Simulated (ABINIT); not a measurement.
The system is SiP.

```
Si P
1.0
     3.05190    0.00000    0.00000
     0.00000    3.05190    0.00000
     0.00000    0.00000    3.05190
Si P
1 1
Direct
  0.00000 0.00000 0.00000
  0.50000 0.50000 0.50000
```

The cell was built by a generator and needn't be a form met in nature.

- Program: ABINIT 10.8.3 (patched build)
- Task: relaxation of cell and atoms
- Functional: PBE
- Dispersion: D3(BJ)
- Potentials or basis: SG15 NC PBE v1.2
- Cutoff: 816 eV
- k mesh: 7 × 7 × 7
- Occupations: fermi-dirac, width 0.05 eV
- Spin: no spin polarisation

At the start: pressure -4.3 GPa; volume 14.21 Å³/atom.

Task: Where does the relaxation end?

Result: Over 5 steps the energy falls by 8.6 meV/atom and the volume is 13.58 Å³/atom (-4.4 %); space group Pm-3m (No. 221, to 0.05 Å).

The path:
| step | energy change (eV) | largest force (eV/Å) | pressure (GPa) | volume (Å³) |
| --- | --- | --- | --- | --- |
| 1 | 0.0000 | 0.0000 | -4.33 | 28.43 |
| 2 | -0.0087 | 0.0000 | -3.08 | 28.05 |
| 3 | -0.0171 | 0.0000 | -0.08 | 27.19 |
| 4 | -0.0171 | 0.0000 | -0.01 | 27.16 |
| 5 | -0.0171 | 0.0000 | 0.00 | 27.16 |

Final structure:
```
Si P
1.0
     3.00596    0.00000    0.00000
     0.00000    3.00596    0.00000
     0.00000    0.00000    3.00596
Si P
1 1
Direct
  0.00000 0.00000 0.00000
  0.50000 0.50000 0.50000
```

Caveat: pairwise dispersion overbinds metals, which lowers pressure and volume.

The PBE+D3(BJ) cell relaxation behind this (2 atoms in its input) took 21 s (wall time) on one thread of Arm Neoverse V2. The command was `abinit run.abi > log 2>&1`. The host was shared with other jobs.
